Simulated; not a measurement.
Is this HfSn2O6 structure a true minimum?

It was reached by relaxing an invented guess, and it needn't be the stable form of this composition.

The calculation used DFT PBE, scalar-relativistic, plane waves, PAW. Cutoff 420 eV; k points 12×12×4 on the computed 9-atom cell (Γ-centred); Gaussian smearing, width 0.02 eV; no spin polarisation.

The cell below (9 atoms, space group P-3m1 (No. 164)) is relaxed within its symmetry.

```
Hf Sn O
1.0
     3.56326    0.00000    0.00000
    -1.78163    3.08587    0.00000
     0.00000    0.00000    9.21864
Hf Sn O
1 2 6
Direct
  0.00000 0.00000 0.50000
  0.66667 0.33333 0.83210
  0.33333 0.66667 0.16790
  0.00000 0.00000 0.74635
  0.33333 0.66667 0.41677
  0.66667 0.33333 0.08376
  0.66667 0.33333 0.58323
  0.00000 0.00000 0.25365
  0.33333 0.66667 0.91624
```

For the test it was strained at random (σ = 1.5 % a component), the atoms were moved at random (σ = 0.10 Å), and all was relaxed again on a coarse 6×6×2 mesh (in the run’s order of axes) with 0.10 eV smearing, with no symmetry imposed.

Spin–orbit coupling, which can matter for Hf, is left out.

Task: Is the structure stable against such a distortion?

Result: It returns, within 1 meV/atom of the unmoved cell on that mesh and with the same symmetry when read at 0.1 Å. No instability shows in this cell; modes of other wave vectors, which need another repeat, aren't tested.

Wall time of the runs with 9 atoms in the input, where recorded: PBE single point, 5 s; PBE cell relaxation (2 runs), 66 s to 3.1 min each. They ran on one thread of Intel Xeon at 2.7 GHz. Launch command: `dft run input.yaml --threads 1 --pin off --max-ram 2560MiB --backend cpu --events-out ev --progress --plain --runs-dir out`. This isn't a like-for-like benchmark. The hosts were shared with other jobs. The program was a development build.
